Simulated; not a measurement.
Coordination and ¹⁷O quadrupole coupling in K₃B₆BrO₁₀

Cell: a diffraction structure from the COD, its atoms then relaxed with PBE in this cell.

```cif
data_K3B6BrO10
_symmetry_space_group_name_H-M 'R3m:H'
_symmetry_Int_Tables_number 160
_cell_length_a 10.1153
_cell_length_b 10.1153
_cell_length_c 8.8592
_cell_angle_alpha 90.000
_cell_angle_beta 90.000
_cell_angle_gamma 120.000
loop_
_atom_site_label
_atom_site_type_symbol
_atom_site_symmetry_multiplicity
_atom_site_Wyckoff_symbol
_atom_site_fract_x
_atom_site_fract_y
_atom_site_fract_z
K K 9 b 0.8469 0.1531 0.2084
B4 B 9 b 0.0872 0.9128 0.5389
B7 B 9 b 0.3009 0.1505 0.6540
Br Br 3 a 0.0000 0.0000 0.9909
O11 O 18 c 0.2340 0.9989 0.6177
O17 O 9 b 0.1102 0.8898 0.3810
O20 O 3 a 0.0000 0.0000 0.5475
```

One atom of each set is listed; the run and its k-mesh use a cell of 20 atoms with edges of 6.54, 6.54, 6.54 Å.

The numbers come from a DFT calculation (r2SCAN, plane waves and PAW, scalar-relativistic, 500 eV cutoff, Γ-centred 4×4×4 k-points, Fermi–Dirac smearing 0.02 eV).

Q(¹⁷O) = -25.58 mb.

(1) Order the O environments from the weakest to the strongest quadrupole coupling.
A. O11: 2 B at 1.37–1.47 Å, angle 124°; also 2 K at 2.78–2.79 Å
B. O20: 3 B at 1.53 Å
C. O17: 2 B at 1.38–1.46 Å, angle 129°; also 2 K at 2.84 Å

Answers

(1) A (5.16 MHz, η = 0.03), C (6.52 MHz, η = 0.89), B (8.44 MHz, η = 0.00).

An axis of threefold or higher order runs through O20, so V_zz lies along it and η is zero. At O11 V_zz runs parallel to the line that joins its two neighbours (within 1°). Like point charges on the first shell alone (each adding as 1/d³) would give another order (O20 < O11 < O17): the covalent part of each bond and the atoms beyond the first shell count as well.

The largest force is 0.3 eV/Å, so the atoms aren't at the calculated equilibrium and relaxing them would move these values.

The run behind this (20 atoms in its input) took 77 s of wall time on one thread of Arm Neoverse V2. The command was `dft run input.yaml --threads 1 --pin off --max-ram 2560MiB --backend cpu --events-out ev --progress --plain --runs-dir out`. The host was shared, and the program was a development build.
